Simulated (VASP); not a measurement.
# C: relaxation of the atoms

C, defect, 53 atoms in the cell. PBE; PAW potentials C (PBE set).

## Input

INCAR:
```
GGA = PE ; PREC = Normal
ENCUT = 450 ; EDIFF = 1E-6
ISMEAR = 0 ; SIGMA = 0.02
LREAL = Auto ; LASPH = T
ALGO = Normal ; NELM = 100
IBRION = 2 ; NSW = 80
EDIFFG = -0.02 ; ISIF = 2
NCORE = 2 ; LWAVE = F
LCHARG = F ; ISPIN = 2
MAGMOM = 0 0 0 0 0 0 0 0 0 0 0 0 0 0 0 0 0 0 0 0 0 0 0 0 0 0 0.75 0.75 0 0.75 0 0 0 0 0 0.75 0 0 0 0 0 0 0 0 0 0 0 0 0 0 0 0 0 ; LORBIT = 11
NUPDOWN = 3 ; NELECT = 213.0
```

KPOINTS:
```
k-points
0
Gamma
  1 1 1
```

POSCAR:
```
C
1.0
    0.0000000000      5.3501100000      5.3501100000
    5.3501100000      0.0000000000      5.3501100000
    5.3501100000      5.3501100000      0.0000000000
C
53
Direct
    0.2500000000      0.2500000000      0.5833330000
    0.2500000000      0.2500000000      0.9166670000
    0.2500000000      0.5833330000      0.2500000000
    0.2500000000      0.5833330000      0.5833330000
    0.2500000000      0.5833330000      0.9166670000
    0.2500000000      0.9166670000      0.2500000000
    0.2500000000      0.9166670000      0.5833330000
    0.2500000000      0.9166670000      0.9166670000
    0.5833330000      0.2500000000      0.2500000000
    0.5833330000      0.2500000000      0.5833330000
    0.5833330000      0.2500000000      0.9166670000
    0.5833330000      0.5833330000      0.2500000000
    0.5833330000      0.5833330000      0.5833330000
    0.5833330000      0.5833330000      0.9166670000
    0.5833330000      0.9166670000      0.2500000000
    0.5833330000      0.9166670000      0.5833330000
    0.5833330000      0.9166670000      0.9166670000
    0.9166670000      0.2500000000      0.2500000000
    0.9166670000      0.2500000000      0.5833330000
    0.9166670000      0.2500000000      0.9166670000
    0.9166670000      0.5833330000      0.2500000000
    0.9166670000      0.5833330000      0.5833330000
    0.9166670000      0.5833330000      0.9166670000
    0.9166670000      0.9166670000      0.2500000000
    0.9166670000      0.9166670000      0.5833330000
    0.9166670000      0.9166670000      0.9166670000
    0.1698590000      0.1698550000      0.1677000000
    0.1616520000      0.1671940000      0.5014300000
    0.1666670000      0.1666670000      0.8333330000
    0.1680680000      0.4998580000      0.1634640000
    0.1666670000      0.5000000000      0.5000000000
    0.1666670000      0.5000000000      0.8333330000
    0.1666670000      0.8333330000      0.1666670000
    0.1666670000      0.8333330000      0.5000000000
    0.1666670000      0.8333330000      0.8333330000
    0.5107210000      0.1643490000      0.1702440000
    0.5000000000      0.1666670000      0.5000000000
    0.5000000000      0.1666670000      0.8333330000
    0.5000000000      0.5000000000      0.1666670000
    0.5000000000      0.5000000000      0.5000000000
    0.5000000000      0.5000000000      0.8333330000
    0.5000000000      0.8333330000      0.1666670000
    0.5000000000      0.8333330000      0.5000000000
    0.5000000000      0.8333330000      0.8333330000
    0.8333330000      0.1666670000      0.1666670000
    0.8333330000      0.1666670000      0.5000000000
    0.8333330000      0.1666670000      0.8333330000
    0.8333330000      0.5000000000      0.1666670000
    0.8333330000      0.5000000000      0.5000000000
    0.8333330000      0.5000000000      0.8333330000
    0.8333330000      0.8333330000      0.1666670000
    0.8333330000      0.8333330000      0.5000000000
    0.8333330000      0.8333330000      0.8333330000
```

Commands:
```
cat potpaw_PBE.64/C/POTCAR > POTCAR
mpirun -np 4 vasp_gam > vasp.out
```

## Result

- Ionic steps: 15
- SCF steps in all: 105

Ionic steps:

| Step | Energy (eV) | Largest force (eV/A) | SCF steps |
|---|---|---|---|
| 1 | -450.16952 | 4.2757 | 16 |
| 2 | -450.21455 | 4.6892 | 10 |
| 3 | -451.04412 | 1.3330 | 9 |
| 4 | -451.19534 | 0.9651 | 10 |
| 5 | -451.27628 | 0.4659 | 8 |
| 6 | -451.28336 | 0.5041 | 8 |
| 7 | -451.30112 | 0.1272 | 8 |
| 8 | -451.30294 | 0.1586 | 8 |
| 9 | -451.30455 | 0.0918 | 5 |
| 10 | -451.30530 | 0.0516 | 5 |
| 11 | -451.30531 | 0.0555 | 3 |
| 12 | -451.30575 | 0.0302 | 5 |
| 13 | -451.30575 | 0.0323 | 3 |
| 14 | -451.30586 | 0.0222 | 4 |
| 15 | -451.30588 | 0.0150 | 3 |

VASP 6.6.1 took 123 s on 4 cores (Intel Xeon 6975P-C (Granite Rapids)), a shared host.
